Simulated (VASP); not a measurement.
AlCl:

```
Al Cl
1.0
     0.00000    2.84863    2.84863
     2.84863    0.00000    2.84863
     2.84863    2.84863    0.00000
Al Cl
1 1
Direct
  0.50000 0.50000 0.50000
  0.00000 0.00000 0.00000
```

The cell was built by a generator and needn't be a form met in nature.

| Item | Value |
| --- | --- |
| Program | VASP 6.6.1 |
| Task | relaxation of cell and atoms |
| Functional | PBE |
| Dispersion | TS-HI |
| Potentials or basis | VASP PAW PBE potentials, release 64 (Al, Cl) |
| Cutoff | 600 eV |
| k mesh | 8 × 8 × 8 |
| Occupations | fermi-dirac, width 0.05 eV |
| Spin | no spin polarisation |

At the start: pressure 4.5 GPa; volume 23.12 Å³/atom.

Problem. How do energy, volume and symmetry change on relaxing?

Solution. Over 4 steps the energy falls by 35.4 meV/atom and the volume is 26.98 Å³/atom (+16.7 %); space group Fm-3m (No. 225, to 0.05 Å).

Step by step:
```
step  energy change (eV)  largest force (eV/Å)  pressure (GPa)  volume (Å³)
   1              0.0000                0.0000            4.54        46.23
   2             -0.0655                0.0000            1.45        50.75
   3             -0.0717                0.0000            0.27        53.31
   4             -0.0709                0.0000           -0.05        53.96
```

Final structure:
```yaml
crystal:
  lattice:
    - [0.00000, 2.99922, 2.99922]
    - [2.99922, 0.00000, 2.99922]
    - [2.99922, 2.99922, 0.00000]
  atoms:
    - { symbol: Al, position: [0.50000, 0.50000, 0.50000] }
    - { symbol: Cl, position: [0.00000, 0.00000, 0.00000] }
```

Caveat: the volume moved by over 15 % at a fixed basis, so the end points are rough.

Run time: the VASP run behind this (2 atoms in its input) needed 1.9 min on one MPI rank of Intel Xeon Platinum 8488C (Sapphire Rapids). The command was `mpirun -np 1 vasp_std > vasp.out`. The host was shared with other jobs, which can slow a run.
